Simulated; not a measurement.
# Relaxation: CrClO

The command:

```bash
dft run input.yaml --threads 2 --pin off --max-ram 4096MiB --backend cpu --events-out ev --progress --plain --runs-dir out
```

Input:

```yaml
crystal:
  lattice:
    - [3.718216, -0.083212, 0.009489]
    - [-0.06962, 2.956593, 0.037232]
    - [0.020536, 0.096306, 7.905232]
  atoms:
    - { symbol: Cr, position: [0.283155, 0.271419, 0.103923] }
    - { symbol: Cr, position: [0.767452, 0.716964, 0.904825] }
    - { symbol: O, position: [0.22185, 0.822354, 0.981804] }
    - { symbol: O, position: [0.7367, 0.25409, 0.058734] }
    - { symbol: Cl, position: [0.256145, 0.755347, 0.337445] }
    - { symbol: Cl, position: [0.767766, 0.304939, 0.680901] }
kpoints:
  mp_grid: { grid: [5, 6, 3], shift: [0.0, 0.0, 0.5] }
magnetization:
  spin_polarized: true
scf:
  occupations: { method: methfessel_paxton, width: 0.2726 }
  lower_state_search: "off"
hamiltonian:
  pseudopotentials: { kind: paw }
  xc: pbe
basis:
  ecutwfc: 420
  fft_grid_basis: typed
relax:
  max_steps: 80
  f_tol: 0.03
output:
  forces: true
  stress: true
  eigenvalues: true
  bader: false
  populations: true
  elf: true
  write_potential: true
  volumetric_format: npy
  dos:
    e_range: [-12, 8]
    de: 0.05
    projected: { site_lists: { Cl: [Cl], Cr: [Cr], O: [O] } }
checkpoint:
  read: saved_state
```

Origin of the cell: a cell with some sites substituted, so it need not be a known compound.

The saved state is a converged single point of the same cell. Its moments changed on the way.

Steps:

```csv
step,ΔF (meV/atom),max force component (eV/Å),SCF iterations,step was
1,0.0,6.730,9,accepted
2,-180.8,4.048,7,accepted
3,-325.7,0.679,7,accepted
4,-333.8,0.095,6,accepted
5,-334.1,0.013,7,accepted
```

Step 1, with forces in eV/Å:

```xyz
6
Lattice="3.718 -0.083 0.009 -0.070 2.957 0.037 0.021 0.096 7.905" Properties=species:S:1:pos:R:3:forces:R:3 pbc="T T T" step=1
Cr    1.036    0.789    0.834   -3.344    3.794    6.730
Cr    2.822    2.143    7.187   -1.748    2.824   -1.215
O     0.788    2.507    7.794    1.291   -4.461   -5.699
O     2.723    0.696    0.481    3.524   -1.324    0.830
Cl    0.907    2.244    2.698    0.196    0.189   -0.243
Cl    2.847    0.903    5.401    0.081   -1.023   -0.404
```

Step 2, with forces in eV/Å:

```xyz
6
Lattice="3.718 -0.083 0.009 -0.070 2.957 0.037 0.021 0.096 7.905" Properties=species:S:1:pos:R:3:forces:R:3 pbc="T T T" step=2
Cr    1.005    0.792    0.894   -2.462    1.888    4.049
Cr    2.791    2.179    7.160   -1.502    1.964   -0.683
O     0.805    2.487    7.723    1.547   -2.520   -3.460
O     2.737    0.711    0.503    2.274   -0.865    0.482
Cl    0.950    2.267    2.740    0.082    0.071   -0.367
Cl    2.834    0.848    5.375    0.060   -0.539   -0.020
```

Step 3, with forces in eV/Å:

```xyz
6
Lattice="3.718 -0.083 0.009 -0.070 2.957 0.037 0.021 0.096 7.905" Properties=species:S:1:pos:R:3:forces:R:3 pbc="T T T" step=3
Cr    0.935    0.749    0.948   -0.271    0.404    0.679
Cr    2.771    2.315    7.176   -0.059    0.152   -0.343
O     0.908    2.381    7.589    0.048   -0.366   -0.517
O     2.779    0.734    0.555    0.298   -0.026    0.180
Cl    0.930    2.226    2.705   -0.036   -0.048    0.298
Cl    2.800    0.878    5.422    0.019   -0.117   -0.297
```

Step 4, with forces in eV/Å:

```xyz
6
Lattice="3.718 -0.083 0.009 -0.070 2.957 0.037 0.021 0.096 7.905" Properties=species:S:1:pos:R:3:forces:R:3 pbc="T T T" step=4
Cr    0.931    0.770    0.984   -0.001    0.009    0.031
Cr    2.777    2.324    7.148    0.001    0.001   -0.033
O     0.917    2.362    7.563   -0.001   -0.001    0.095
O     2.790    0.733    0.569    0.002   -0.005   -0.094
Cl    0.902    2.229    2.749   -0.006    0.013    0.054
Cl    2.806    0.866    5.383    0.005   -0.017   -0.053
```

Step 5, with forces in eV/Å:

```xyz
6
Lattice="3.718 -0.083 0.009 -0.070 2.957 0.037 0.021 0.096 7.905" Properties=species:S:1:pos:R:3:forces:R:3 pbc="T T T" step=5
Cr    0.930    0.774    0.991    0.000    0.001   -0.012
Cr    2.777    2.320    7.140   -0.001    0.000    0.013
O     0.917    2.364    7.574    0.001    0.003   -0.004
O     2.790    0.731    0.558    0.000   -0.004    0.004
Cl    0.898    2.235    2.761    0.002   -0.003   -0.004
Cl    2.810    0.860    5.371   -0.002    0.003    0.003
```

- Free energy lowered by: 334.1 meV/atom
- Final pressure: 13.01 GPa
- Relaxation steps listed: 5
- Site moments at the end (small spheres, which read low): Cr1 -2.2, Cr2 +2.2 μB
- Total moment: 0.00 μB

Caveats: the SCF threshold is looser than advised for a stress; the given cell is far from equilibrium, with atoms too close or a volume far off; the magnetic state was chosen at the start cell and may not be the lowest after relaxing; wide smearing.

It ran for 100 s on 2 threads of Arm Neoverse V1 (shared host), peak memory 0.5 GiB, from a saved density.
